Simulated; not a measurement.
Molecular dynamics on a 2×2×2 supercell (16 atoms) of CdS (CsCl type), relaxed with r2SCAN. Forces come from PBEsol: a Nosé-Hoover thermostat at fixed volume, 100 K, steps of 2 fs. Spin polarisation is off, nuclei are classical, and the run is far too short for thermal averages. The structure comes from a prototype and may be hypothetical.

```yaml
crystal:
  lattice:
    - [6.7738172281, 0.0, 0.0]
    - [0.0, 6.7738172281, 0.0]
    - [0.0, 0.0, 6.7738172281]
  atoms:
    - { symbol: Cd, position: [0.0, 0.0, 0.0] }
    - { symbol: S, position: [0.25, 0.25, 0.25] }
    - { symbol: Cd, position: [0.0, 0.0, 0.5] }
    - { symbol: S, position: [0.25, 0.25, 0.75] }
    - { symbol: Cd, position: [0.0, 0.5, 0.0] }
    - { symbol: S, position: [0.25, 0.75, 0.25] }
    - { symbol: Cd, position: [0.0, 0.5, 0.5] }
    - { symbol: S, position: [0.25, 0.75, 0.75] }
    - { symbol: Cd, position: [0.5, 0.0, 0.0] }
    - { symbol: S, position: [0.75, 0.25, 0.25] }
    - { symbol: Cd, position: [0.5, 0.0, 0.5] }
    - { symbol: S, position: [0.75, 0.25, 0.75] }
    - { symbol: Cd, position: [0.5, 0.5, 0.0] }
    - { symbol: S, position: [0.75, 0.75, 0.25] }
    - { symbol: Cd, position: [0.5, 0.5, 0.5] }
    - { symbol: S, position: [0.75, 0.75, 0.75] }
kpoints:
  mp_grid: { grid: [2, 2, 2] }
hamiltonian:
  xc: pbesol
scf:
  occupations: { method: fermi_dirac, width: 0.02 }
md:
  ensemble: nvt_nose_hoover
  temperature: 100
  timestep: 2.0
  n_steps: 30
  initial_velocities: maxwell_boltzmann
  seed: 1299
```

Run as `dft run input.yaml --threads 4 --pin off --max-ram 3686MiB --backend cpu --events-out ev --progress --plain --runs-dir out`. Wall time 2.5 min on 4 threads of Intel(R) Xeon(R) Processor @ 2.50GHz (Skylake/Cascade Lake), on a shared host, load about 0.9 per core; peak host memory 1.3 GiB.

```csv
step,t (fs),T (K),free energy F from step 0 (meV/atom),kinetic energy (meV/atom),largest force (eV/Å)
0,0,100,0.0,12.1,0.00
1,2,100,0.0,12.1,0.05
2,4,101,-0.1,12.2,0.10
3,6,101,-0.1,12.3,0.15
4,8,102,-0.3,12.4,0.21
5,10,104,-0.5,12.6,0.27
6,12,107,-0.8,13.0,0.34
7,14,111,-1.3,13.4,0.40
8,16,116,-1.9,14.0,0.47
9,18,123,-2.8,14.9,0.54
10,20,132,-3.8,15.9,0.61
11,22,143,-5.2,17.3,0.68
12,24,156,-6.9,19.0,0.75
13,26,173,-8.9,21.0,0.81
14,28,193,-11.4,23.4,0.88
15,30,218,-14.4,26.4,0.94
16,32,246,-18.0,29.8,1.00
17,34,279,-22.1,33.8,1.07
18,36,317,-27.0,38.4,1.14
19,38,360,-32.5,43.6,1.21
20,40,409,-38.9,49.5,1.28
21,42,462,-46.1,56.0,1.34
22,44,521,-54.1,63.1,1.40
23,46,583,-63.0,70.6,1.44
24,48,648,-72.6,78.5,1.48
25,50,714,-82.9,86.5,1.50
26,52,780,-93.8,94.5,1.52
27,54,845,-105.2,102.4,1.52
28,56,906,-116.9,109.8,1.50
29,58,962,-128.8,116.6,1.46
30,60,1012,-140.6,122.6,1.40
```

The temperature goes from 100 K to 1012 K in 60 fs. The free energy ends below that of the starting lattice, which is therefore no minimum: the cell is distorting and heats up. By the last step the atoms have moved 0.25 Å in the root mean square, the drift of the whole cell taken out, 0.43 Å at most.

Positions (Å) and forces (eV/Å) at step 30:
```
Cd   0.022  -0.050  -0.098    -0.086   0.217   0.495
S    1.485   1.495   1.691    -0.894  -0.676   0.450
Cd   0.065   0.018   3.432    -0.242   0.064  -0.126
S    1.653   2.009   5.174    -0.340   1.180   0.369
Cd  -0.082   3.326  -0.018    -0.046  -0.071  -0.024
S    1.912   4.840   1.995     0.670  -0.307   0.233
Cd   0.014   3.442   3.386    -0.074  -0.142   0.030
S    1.811   5.466   5.284     0.406   0.763   0.394
Cd   3.446   0.019   0.017     0.004   0.051  -0.107
S    4.884   1.467   1.578    -0.969  -0.443  -0.908
Cd   3.318  -0.037   3.318     0.216   0.128   0.072
S    5.037   1.917   4.832    -0.155   0.033  -0.837
Cd   3.370   3.395   0.014     0.000   0.002   0.046
S    5.343   4.918   1.687     0.941  -0.599  -0.016
Cd   3.342   3.375   3.386     0.451  -0.451   0.328
S    5.158   5.190   5.239     0.119   0.252  -0.400
```
